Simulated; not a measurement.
# AlGa2As3: a closer look at a trial structure

Aim: for this structure of AlGa2As3, see whether it has a gap, which orbitals make up the states near it and how charge is shared, tighten the relaxation and test it by its phonons.

Method: DFT PBE, scalar-relativistic, plane waves, PAW.

### 1 The system as given

The structure is trigonal, space group P3m1 (No. 156). Conventional cell: a = 4.059 Å, b = 4.059 Å, c = 9.940 Å, α = 90.00°, β = 90.00°, γ = 120.00°. Al (site symmetry 3m) is surrounded by 4 As at 2.48 Å. Ga (site symmetry 3m) is surrounded by 4 As at 2.49 Å. Ga (site symmetry 3m) has 4 As at 2.48 to 2.49 Å as nearest neighbours. As (site symmetry 3m) has 4 Ga at 2.48 to 2.49 Å as nearest neighbours. As (site symmetry 3m) is surrounded by 1 Al at 2.48 Å and 3 Ga at 2.49 Å. As (site symmetry 3m) is surrounded by 3 Al at 2.48 Å and 1 Ga at 2.49 Å.

Coordinates:

```xyz
6
Lattice="4.0591 0.0000 0.0000 -2.0295 3.5153 0.0000 0.0000 0.0000 9.9398" Properties=species:S:1:pos:R:3 pbc="T T T"
Al    0.0000    2.3435    6.6315
Ga    0.0000    0.0000    9.9375
Ga    2.0295    1.1718    3.3126
As    2.0295    1.1718    0.8285
As    0.0000    2.3435    4.1489
As    0.0000    0.0000    7.4452
```

It is the end of an earlier relaxation with the same method, from a generated guess; it is a trial structure. At a tolerance of 0.02 Å it has space group P3m1 (No. 156); it has 23.64 Å³/atom, an uncorrected energy of -0.40 eV/atom over the elements.

### 2 Bands, states and charges

input.yaml

```yaml
crystal:
  lattice:
    - [4.059098009, 0.0, 0.0]
    - [-2.0295490045, 3.5152819922, 0.0]
    - [0.0, 0.0, 9.9397769]
  atoms:
    - { symbol: Al, position: [0.3333333333, 0.6666666667, 0.667164] }
    - { symbol: Ga, position: [0.0, 0.0, 0.999773] }
    - { symbol: Ga, position: [0.6666666667, 0.3333333333, 0.33327] }
    - { symbol: As, position: [0.6666666667, 0.3333333333, 0.083355] }
    - { symbol: As, position: [0.3333333333, 0.6666666667, 0.417402] }
    - { symbol: As, position: [0.0, 0.0, 0.749035] }
basis:
  ecutwfc: 420
kpoints:
  mp_grid: { grid: [12, 12, 4] }
  band_path:
    path:
      - [[0.0, 0.0, 0.0], [0.5, 0.0, 0.0], [0.33333333, 0.33333333, 0.0], [0.0, 0.0, 0.0], [0.0, 0.0, 0.5], [0.5, 0.0, 0.5], [0.33333333, 0.33333333, 0.5], [0.0, 0.0, 0.5]]
      - [[0.5, 0.0, 0.5], [0.5, 0.0, 0.0]]
      - [[0.33333333, 0.33333333, 0.5], [0.33333333, 0.33333333, 0.0]]
    npoints: 14
hamiltonian:
  xc: pbe
scf:
  occupations: { method: gaussian, width: 0.02 }
  n_extra_bands: 15
output:
  forces: true
  stress: true
  eigenvalues: true
  populations: true
  dos: { projected: true, de: 0.02, nscf_kmesh: { grid: [18, 18, 6] } }
  bader: true
  write_density: true
  write_potential: true
  elf: true
  volumetric_format: npy
```

Started as:

```bash
$ dft run input.yaml --threads 4 --pin off --max-ram 8192MiB --backend cpu --events-out ev --progress --plain --runs-dir out
```

Log:

```text
Warning: RAYON_NUM_THREADS=4 ignored (pool sized by the plan → 4); use --threads N
scf.n_extra_bands = 15 over 37 filled bands (N_el = 74.0): the run solves 52 bands
Engine: dft, aarch64-unknown-linux-gnu
Pseudopotentials: kind: paw
Pseudopotential: Al, paw, valence charge 3, recommended cutoff 420 eV (normal), Al.paw
Pseudopotential: Ga, paw, valence charge 13, recommended cutoff 420 eV (normal), Ga.paw
Pseudopotential: As, paw, valence charge 15, recommended cutoff 420 eV (normal), As.paw
Functional definition: PBE
  parameter kappa = 0.804
  parameter beta = 0.06672455060314922
  exchange = pbe_x(kappa = kappa, mu = beta*pi^2/3)
  correlation = pbe_c(beta = beta)
Crystal: 6 atoms, lattice volume = 141.829 Å³
Basis set: ecut = 420 eV, 2793 PW (Γ), exchange–correlation on 60×60×144 points (8 copies of the dense FFT grid, shifted against one another)
Bands: 52, of which v1, the nominal top of the filled ones, is band 37 counted from 1 (36 counted from 0)
Symmetry: 6 space group operations
Space group: P3m1 (ITA 156), of the structure as read, at distance tolerance 5.2e-5 Å
k-points: 69 of 576 (time reversal used)
Non-local potential: Al, projectors of the file, l = 0: 2, l = 1: 2, l = 2: 1
Non-local potential: Ga, projectors of the file, l = 0: 2, l = 1: 2, l = 2: 3, l = 3: 1
Non-local potential: As, projectors of the file, l = 0: 2, l = 1: 2, l = 2: 3, l = 3: 1
PAW form: soft (Blöchl's): semilocal exchange-correlation on the pseudo side does not see the compensation charge
PAW one-centre angular grid: Al, 110 points (default); XC on 64 Gauss nodes
PAW one-centre angular grid: Ga, 590 points (default); XC on 64 Gauss nodes
PAW one-centre angular grid: As, 590 points (default); XC on 64 Gauss nodes
Initial density: superposition of atomic densities (neutral atoms: chi_scale 0, normalization atom), corrected by the library's trained network
Initial wavefunctions: pseudopotential atomic-orbital guess
Functional: x = pbe(κ = 0.804, μ = 0.2195149727645171), c = pbe(β = 0.06672455060314922)
SCF iter   1: F=—  HF=-22674.329555 eV  |F-HF|=—  |Δ(HF+E_count)|=         —  Δρ=1.89e-3  dr2=1.12e-2  ethr=1.77e-3  ⟨swp⟩=6.0  Hψ=14005  notcnv=0  defer=98
preconditioner: auto → Resta (q_TF=auto, 2.448 Å⁻¹)  ε∞=2.9  [insulator: Δε(μ)=0.522 eV  Ē_g=15.049 eV  σ=0.020 eV  W_gap=1.00  n_scr=36 (ndim 8)  ℏωp=20.7 eV  f_vac=0.065  D(μ)=0.00/eV (n_scr^D=0)  ε∞_Penn≈2.9]
SCF iter   2: F=—  HF=-22674.325706 eV  |F-HF|=—  |Δ(HF+E_count)|=   3.85e-3  Δρ=1.01e-3  dr2=2.21e-3  ethr=1.51e-5  ⟨swp⟩=2.0  Hψ=6073  notcnv=0  defer=620
SCF iter   3: F=—  HF=-22674.325418 eV  |F-HF|=—  |Δ(HF+E_count)|=   2.89e-4  Δρ=4.62e-4  dr2=5.06e-4  ethr=2.99e-6  ⟨swp⟩=2.0  Hψ=4627  notcnv=0  defer=620
SCF iter   4: F=—  HF=-22674.325399 eV  |F-HF|=—  |Δ(HF+E_count)|=   1.85e-5  Δρ=1.68e-4  dr2=7.10e-5  ethr=6.84e-7  ⟨swp⟩=2.0  Hψ=4486  notcnv=0  defer=620
SCF iter   5: F=—  HF=-22674.325484 eV  |F-HF|=—  |Δ(HF+E_count)|=   8.44e-5  Δρ=4.88e-5  dr2=7.39e-6  ethr=9.59e-8  ⟨swp⟩=2.0  Hψ=3796  notcnv=0  defer=620
SCF iter   6: F=—  HF=-22674.325491 eV  |F-HF|=—  |Δ(HF+E_count)|=   7.58e-6  Δρ=2.29e-5  dr2=1.01e-6  ethr=9.99e-9  ⟨swp⟩=2.0  Hψ=4437  notcnv=0  defer=620
SCF iter   7: F=-22674.325492 eV  HF=-22674.325492 eV  |F-HF|=7.97e-8  |Δ(HF+E_count)|=   5.80e-7  Δρ=6.31e-6  dr2=4.60e-8  ethr=1.35e-10  ⟨swp⟩=11.9  Hψ=25242  notcnv=0
SCF 1 converged in 7 iterations: F = -22674.325492 eV  dr2 = 4.60e-8
NSCF: frozen V_eff on 129 k-points
NSCF: frozen V_eff on 202 k-points
SCF converged after 7 iterations
Free energy (F): -22674.325492 eV
Harris-Foulkes:  -22674.325492 eV  (|F-HF|=7.97e-8)
Internal energy: -22674.325492 eV  (E = F + TS)
E sigma→0 (E₀):  -22674.325492 eV
Fermi energy:    7.308703 eV
--- Per-component energies (eV) ---
  E_band       = -935.135570
  E_kinetic    = 562.107561
  E_local      = -10789.464461  (includes V_loc(G=0)·N_el)
  E_nonlocal   = -1151.429690
  E_hartree    = 5478.556301
  E_xc         = -414.248162
  E_vxc        = -381.022141  (∫ρ·V_xc dr)
  E_paw        = -9952.045485  (= ΣΔE_a)
  E_vpaw       = -132.441716  (= ΣTr[D̂ρ^β])
  E_aug_tail   = -0.000219  (compensation charges beyond the density's cutoff)
  E_ewald      = -6407.801337
  E_smearing   = -0.000000  (= −TS)
  E_closure    = -0.000000  (closes the sum)
  Σ components = -22674.325492   (vs F -22674.325492, Δ=0.00e0)
--- Forces (eV/Å), atoms counted from 1 ---
  atom   1  Al     0.00000000     0.00000000     0.00128409
  atom   2  Ga     0.00000000     0.00000000     0.00182633
  atom   3  Ga     0.00000000     0.00000000     0.00245884
  atom   4  As    -0.00000000    -0.00000000    -0.00206484
  atom   5  As    -0.00000000    -0.00000000    -0.00150818
  atom   6  As    -0.00000000    -0.00000000    -0.00198924
  max |Σ_I F_I| component: 7.01e-6 eV/Å
--- Stress (GPa, compression-positive) ---
       -0.001700      -0.000000       0.000000
       -0.000000      -0.001700      -0.000000
        0.000000      -0.000000       0.010690
  P = ⅓ Tr σ = 0.0024 GPa (0.024 kbar)
--- Band table (eV; the first three rows and the last of 69) ---
  k-point 0: bands = ["-27.9225", "-27.9225", "-27.9220", "-27.9143", "-27.9143", "-27.8521", "-27.8521", "-27.8293", "-27.8288", "-27.8288", "-27.7225", "-27.7110", "-27.7110", "-27.6933", "-27.6933", "-7.5997", "-7.5648", "-7.5454", "-7.5454", "-7.5337", "-7.5337", "-7.4853", "-7.4853", "-7.4764", "-7.4764", "-5.1421", "-4.1916", "-4.0331", "1.8877", "2.2886", "6.1299", "6.1299", "6.3083", "6.3083", "7.0151", "7.0424", "7.0424", "7.5745", "8.2641", "8.8909", "10.9165", "10.9165", "10.9166", "11.6361", "11.6361", "11.8380", "11.8380", "13.9956", "14.2592", "14.8513", "15.8054", "15.9425"]
  k-point 1: bands = ["-27.9225", "-27.9225", "-27.9220", "-27.9143", "-27.9143", "-27.8521", "-27.8521", "-27.8293", "-27.8288", "-27.8288", "-27.7225", "-27.7110", "-27.7110", "-27.6933", "-27.6933", "-7.5995", "-7.5651", "-7.5454", "-7.5454", "-7.5337", "-7.5337", "-7.4853", "-7.4853", "-7.4764", "-7.4764", "-5.0754", "-4.5075", "-3.7469", "1.2578", "3.2304", "5.9465", "6.0599", "6.0599", "6.4465", "6.4465", "6.9566", "6.9566", "8.1390", "8.3626", "9.0679", "11.0238", "11.0630", "11.0630", "11.5965", "11.5965", "11.7629", "11.7629", "12.9269", "14.6877", "15.2572", "15.5864", "15.5864"]
  k-point 2: bands = ["-27.9225", "-27.9225", "-27.9220", "-27.9143", "-27.9143", "-27.8521", "-27.8521", "-27.8293", "-27.8288", "-27.8288", "-27.7225", "-27.7110", "-27.7110", "-27.6933", "-27.6933", "-7.5993", "-7.5654", "-7.5454", "-7.5454", "-7.5337", "-7.5337", "-7.4853", "-7.4853", "-7.4764", "-7.4764", "-4.9442", "-4.7519", "-3.5947", "0.9575", "4.3339", "4.7692", "6.0193", "6.0193", "6.6084", "6.6084", "6.8180", "6.8180", "8.1522", "8.6020", "9.2359", "11.3397", "11.3397", "11.4465", "11.4465", "11.5301", "11.6637", "11.6637", "11.9312", "14.7144", "15.4607", "15.4607", "15.9671"]
  k-point 68: bands = ["-27.9223", "-27.9221", "-27.9213", "-27.9143", "-27.9143", "-27.8516", "-27.8514", "-27.8291", "-27.8290", "-27.8287", "-27.7218", "-27.7114", "-27.7112", "-27.6927", "-27.6926", "-7.6306", "-7.5999", "-7.5456", "-7.5261", "-7.5169", "-7.5158", "-7.4894", "-7.4878", "-7.4796", "-7.4780", "-3.2287", "-3.1126", "-3.0750", "0.8589", "0.8779", "1.7573", "3.6659", "3.7148", "3.7844", "4.8408", "4.8452", "4.8650", "10.3951", "10.5770", "11.0070", "11.3451", "11.3472", "11.5077", "13.0542", "13.2078", "13.3883", "14.1861", "14.2365", "14.4551", "15.0330", "15.5850", "15.5893"]
--- Löwdin populations: 6 sites ---
  site symbol       q [e]
     0     Al      2.6199
     1     Ga     12.9385
     2     Ga     12.9378
     3     As     15.0143
     4     As     15.0979
     5     As     15.2599
  spilling = 0.001779 (of n_electrons = 74.000000)
--- Bader charges: 6 sites ---
  site symbol  charge [e]  shift [e]
     0     Al      1.9407     0.0013
     1     Ga      0.6782     0.0000
     2     Ga      0.6788     0.0000
     3     As     -0.6735     0.0000
     4     As     -0.9937     0.0003
     5     As     -1.6305     0.0009
  estimated error of the sums over rays = 4.1e-4 e
```

It took 78 s on 4 threads of Arm Neoverse V1, shared host; peak memory 1.2 GiB.

Per atom:

```
atom  Löwdin electrons  Bader charge (e)  Bader volume (Å³)
 Al1              2.62             +1.94                8.6
 Ga2             12.94             +0.68               17.9
 Ga3             12.94             +0.68               17.9
 As4             15.01             -0.67               29.4
 As5             15.10             -0.99               31.7
 As6             15.26             -1.63               36.5
```

bands.tsv at the labelled points (eV, zero at the valence-band top; the bands nearest the gap):

| point | band 34 | band 35 | band 36 | band 37 | band 38 | band 39 | band 40 | band 41 |
| --- | --- | --- | --- | --- | --- | --- | --- | --- |
| Γ | -0.73 | -0.03 | 0.00 | 0.00 | 0.53 | 1.22 | 1.85 | 3.87 |
| M | -2.38 | -2.29 | -1.48 | -1.41 | 1.50 | 1.81 | 2.34 | 2.60 |
| K | -3.59 | -1.75 | -1.73 | -1.71 | 2.16 | 2.22 | 2.65 | 5.62 |
| Γ | -0.73 | -0.03 | 0.00 | 0.00 | 0.53 | 1.22 | 1.85 | 3.87 |
| A | -0.43 | -0.43 | -0.22 | -0.22 | 1.11 | 1.56 | 2.19 | 4.30 |
| L | -2.14 | -2.10 | -1.00 | -1.00 | 1.17 | 1.90 | 2.05 | 3.40 |
| H | -3.26 | -2.20 | -2.20 | -2.18 | 3.35 | 3.53 | 3.96 | 4.30 |
| A | -0.43 | -0.43 | -0.22 | -0.22 | 1.11 | 1.56 | 2.19 | 4.30 |
| L | -2.14 | -2.10 | -1.00 | -1.00 | 1.17 | 1.90 | 2.05 | 3.40 |
| M | -2.38 | -2.29 | -1.48 | -1.41 | 1.50 | 1.81 | 2.34 | 2.60 |
| H | -3.26 | -2.20 | -2.20 | -2.18 | 3.35 | 3.53 | 3.96 | 4.30 |
| K | -3.59 | -1.75 | -1.73 | -1.71 | 2.16 | 2.22 | 2.65 | 5.62 |

Highest filled and lowest empty level along the path:

```
distance (1/Å)  highest filled (eV)  lowest empty (eV)
          0.00                 0.00               0.53
          0.26                -0.27               1.84
          0.51                -0.97               2.06
          0.77                -1.36               1.58
          0.97                -1.44               1.56
          1.11                -1.54               1.76
          1.26                -1.60               1.98
          1.41                -1.71               2.16
          1.70                -0.97               2.56
          2.00                -0.33               2.49
          2.29                -0.04               1.35
          2.49                -0.01               0.68
          2.58                -0.07               1.06
          2.67                -0.16               1.11
          2.76                -0.22               1.11
          3.01                -0.26               2.18
          3.27                -0.65               1.76
          3.52                -0.96               1.26
          3.73                -1.02               1.34
          3.87                -1.24               2.16
          4.02                -1.65               2.91
          4.17                -2.18               3.35
          4.46                -1.62               2.54
          4.76                -1.15               2.46
          5.05                -0.28               1.69
          5.22                -1.00               1.19
          5.31                -1.06               1.48
          5.40                -1.20               1.60
          5.49                -1.38               1.51
          5.56                -2.15               3.23
          5.65                -1.99               2.73
          5.74                -1.80               2.31
          5.83                -1.71               2.16
```

Counts of states by energy window (eV from the valence-band top), total and by projection:

| from | to | total | Al 3s | Al 3p | Ga 4s | Ga 4p | As 4s | As 4p |
| --- | --- | --- | --- | --- | --- | --- | --- | --- |
| -6 | -5 | 2.63 | 0.35 | 0.07 | 0.66 | 0.15 | 0.15 | 1.22 |
| -5 | -4 | 1.11 | 0.17 | 0.04 | 0.16 | 0.06 | 0.13 | 0.54 |
| -4 | -3 | 2.33 | 0.06 | 0.23 | 0.10 | 0.48 | 0.09 | 1.34 |
| -3 | -2 | 4.30 | 0.07 | 0.45 | 0.10 | 0.92 | 0.07 | 2.66 |
| -2 | -1 | 4.58 | 0.03 | 0.39 | 0.06 | 0.86 | 0.04 | 3.15 |
| -1 | 0 | 1.57 | 0.00 | 0.08 | 0.01 | 0.24 | 0.01 | 1.20 |
| 0 | 1 | 0.00 | 0.00 | 0.00 | 0.00 | 0.00 | 0.00 | 0.00 |
| 1 | 2 | 0.98 | 0.03 | 0.12 | 0.21 | 0.20 | 0.15 | 0.20 |
| 2 | 3 | 4.11 | 0.25 | 0.50 | 0.68 | 0.80 | 0.44 | 1.06 |
| 3 | 4 | 2.85 | 0.24 | 0.37 | 0.22 | 0.72 | 0.25 | 0.67 |
| 4 | 5 | 4.58 | 0.15 | 0.82 | 0.14 | 1.61 | 0.16 | 0.99 |
| 5 | 6 | 4.45 | 0.10 | 0.65 | 0.11 | 1.40 | 0.11 | 1.02 |

Below -6 eV lie 57 or so more states.

Density in a lattice plane of the grid's cell (edges 4.06 and 9.94 Å, at 0.000 of the third edge), which holds Ga and As.

Values in e/Å³, 12 rows by 6 columns:
```
 0.67  0.29  0.07  0.04  0.07  0.29
 1.03  0.41  0.09  0.04  0.09  0.41
31.54  2.24  0.24  0.11  0.24  2.24
 1.00  0.44  0.19  0.12  0.19  0.44
 0.07  0.06  0.07  0.08  0.07  0.06
 0.02  0.03  0.09  0.15  0.09  0.03
 0.03  0.06  0.23  0.42  0.23  0.06
 0.02  0.05  0.20  0.35  0.20  0.05
 0.01  0.03  0.07  0.11  0.07  0.03
 0.04  0.05  0.09  0.13  0.09  0.05
 0.56  0.29  0.23  0.26  0.23  0.29
52.38  1.52  0.21  0.15  0.21  1.52
```
Columns run along the first of these edges and rows up along the second, over one cell in 6 and 12 even steps from the bottom left corner. Atoms in the plane (fractional): Ga at (0.00, 1.00), As at (0.00, 0.75).

ELF in the same plane.

Ten even steps from '0' (0.01) to '9' (0.79):
```
1233222332
4442000244
9974101479
4677313776
3389636983
4699747996
7788535887
4432222234
0001343100
0003565300
0015787510
0026999620
0026777620
0013454310
0001232100
0001232100
1224555422
3347777743
1237878732
5035666530
```
Columns run along the first of these edges and rows up along the second, over one cell in 10 and 20 even steps from the bottom left corner. Atoms in the plane (fractional): Ga at (0.00, 1.00), As at (0.00, 0.75).

Both are smooth fields of the valence electrons: close to the nuclei they are not physical.

Outside the cores ELF peaks at 0.92 on the Al–As line, 1.1 Å from Al; 0.79 on the As–Ga line, 1.2 Å from As.

### 3 Changing settings: xc_grid 1

input.yaml

```yaml
crystal:
  lattice:
    - [4.059098009, 0.0, 0.0]
    - [-2.0295490045, 3.5152819922, 0.0]
    - [0.0, 0.0, 9.9397769]
  atoms:
    - { symbol: Al, position: [0.3333333333, 0.6666666667, 0.667164] }
    - { symbol: Ga, position: [0.0, 0.0, 0.999773] }
    - { symbol: Ga, position: [0.6666666667, 0.3333333333, 0.33327] }
    - { symbol: As, position: [0.6666666667, 0.3333333333, 0.083355] }
    - { symbol: As, position: [0.3333333333, 0.6666666667, 0.417402] }
    - { symbol: As, position: [0.0, 0.0, 0.749035] }
basis:
  ecutwfc: 420
  xc_grid: 1
kpoints:
  mp_grid: { grid: [12, 12, 4] }
hamiltonian:
  xc: pbe
scf:
  occupations: { method: gaussian, width: 0.02 }
output:
  forces: true
  eigenvalues: true
  stress: true
```

Started as:

```bash
$ dft run input.yaml --threads 4 --pin off --max-ram 8192MiB --backend cpu --events-out ev --progress --plain --runs-dir out
```

Log, cut to the lines that bear on the results:

```text
Warning: RAYON_NUM_THREADS=4 ignored (pool sized by the plan → 4); use --threads N
[...]
[... 5 set-up lines as earlier in the session ...]
[...]
Crystal: 6 atoms, lattice volume = 141.829 Å³
[...]
  atom   3  Ga     0.00000000     0.00000000     0.00243658
  atom   4  As    -0.00000000    -0.00000000    -0.00203730
  atom   5  As    -0.00000000    -0.00000000    -0.00142997
  atom   6  As    -0.00000000    -0.00000000    -0.00192634
[...]
--- Stress (GPa, compression-positive) ---
       -0.001604      -0.000000       0.000000
       -0.000000      -0.001604      -0.000000
        0.000000      -0.000000       0.011143
  P = ⅓ Tr σ = 0.0026 GPa (0.026 kbar)
--- Band table (eV; the first three rows and the last of 69) ---
[...]
```

Run time: 11 s. Hardware: 4 threads of Arm Neoverse V1, shared host; peak memory 0.63 GiB.

```
    run     ending  energy change  pressure (GPa)  gap (eV)  force (eV/Å)  cycles  time
 step 2  converged              0             0.0      0.53          0.00       7  78 s
variant  converged   0.0 meV/atom             0.0      0.53          0.00       7  11 s
```

Changing the numerical grids leaves the energy as it was (0.0 meV/atom).

[end of part 1 of 3]
